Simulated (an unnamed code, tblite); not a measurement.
AgF: GFN1-xTB, run from Python

These are simulated results from tblite 0.8.0, not measurements. The cell was built from a prototype and was relaxed with r2SCAN in plane waves (unnamed code). Not every such cell is a known phase. All runs are without spin polarisation.

The symmetry is F-43m (No. 216, cubic); conventional cell a = 5.348 Å, 19.12 Å³ an atom. Ag is surrounded by 4 F at 2.32 Å; F is surrounded by 4 Ag at 2.32 Å.

tblite solves periodic systems at the zone centre alone, so the script builds a cluster of 2×2×2 conventional cells (64 atoms), which folds in a coarse mesh of k points.

The script, run.py:

```python
import json
from ase import Atoms
from ase.build import make_supercell
from ase.units import Bohr, GPa, Hartree
from tblite.interface import Calculator

atoms = Atoms(['Ag', 'F'],
              cell=[[0.0, 2.674181, 2.674181], [2.674181, 0.0, 2.674181], [2.674181, 2.674181, -0.0]],
              scaled_positions=[[-0.0, 0.0, 0.0], [0.25, 0.25, 0.25]],
              pbc=True)
cluster = make_supercell(atoms, [[-2, 2, 2], [-2, -2, 2], [2, -2, 2]])
calc = Calculator('GFN1-xTB', cluster.numbers, cluster.positions / Bohr, lattice=cluster.cell[:] / Bohr, periodic=cluster.pbc)
calc.set('temperature', 0.02 / Hartree)
calc.set('max-iter', 150)
res = calc.singlepoint()
levels = res.get('orbital-energies') * Hartree
nv = round(res.get('orbital-occupations').sum() / 2)
cells = len(cluster) // len(atoms)
out = {'energy_per_cell': res.get('energy') * Hartree / cells, 'homo': levels[nv - 1], 'lumo': levels[nv],
       'stress': (-res.get('virial') * Hartree / cluster.get_volume() / GPa).tolist(), 'charges': res.get('charges')[:len(atoms)].tolist(), 'electrons': 2 * nv / cells}
json.dump(out, open('results.json', 'w'))
for key, value in out.items():
    print(key, value)
```

Command: `python run.py`.

The log:

```
------------------------------------------------------------
  cycle        total energy    energy error   density error
------------------------------------------------------------
      1     -286.9730933825  -2.8668531E+02   1.0766968E+00
      2     -288.6006312965  -1.6275379E+00   6.0915775E-01
      3     -288.7245214285  -1.2389013E-01   1.3877729E-01
      4     -288.7626985729  -3.8177144E-02   1.1299594E-01
      5     -288.8820055956  -1.1930702E-01   1.7257701E-03
      6     -288.8819653029   4.0292718E-05   2.3710800E-03
      7     -288.8820240545  -5.8751659E-05   4.6709752E-05
      8     -288.8820240755  -2.0960442E-08   2.3180333E-06
------------------------------------------------------------

energy_per_cell -245.65250851934252
homo -10.69444353885884
lumo -8.665197945204087
stress [[3.0418059741646517, 3.423514075574958e-07, -3.423514243221236e-07], [3.4235140763243775e-07, 3.0418059741646952, -3.423514322939538e-07], [-3.423514247036471e-07, -3.4235143234586346e-07, 3.041805974164663]]
charges [0.4966325906868609, -0.4966327310312115]
electrons 18.0
```

The cycle table is in hartree for the whole cluster, and the lines after it are in eV (the energy for one cell). The printed stress is in GPa and positive in compression, and the pressure is its mean diagonal.

GFN1-xTB gives a gap of 2.03 eV. On the same cell, plane-wave PBE (unnamed code, 8×8×8 k points and the special points) gives a gap of 0.07 eV and r2SCAN a gap of 0.41 eV; on shared hosts these took about 2.5 and 6.2 core-seconds on the 2-atom cell. Semilocal gaps usually lie below measured ones. xTB was fitted to molecules, so gaps, charges and pressures of solids can be far off, and the gap also depends on the size of the cluster.

The same script was run on cells scaled at fixed shape and fractional coordinates:

```
volume (Å³/atom)  energy (meV/atom)  pressure (GPa, positive in compression)  gap (eV)
           16.83              112.3                                    13.83      1.82
           17.98               37.0                                     7.54      1.93
           19.12                0.0                                     3.04      2.03
           20.27               -9.5                                    -0.23      2.11
           21.42                1.0                                    -2.59      2.18
```

A Birch-Murnaghan fit puts the minimum at 20.18 Å³/atom, 5.5 % above the given cell, with a bulk modulus of 49.9 GPa at fixed shape.

xTB was fitted mostly to molecules, and a small cluster samples few k points, so gaps, pressures and kinks along a curve can be far from a solid's.

The runs are scalar-relativistic, without spin-orbit coupling.
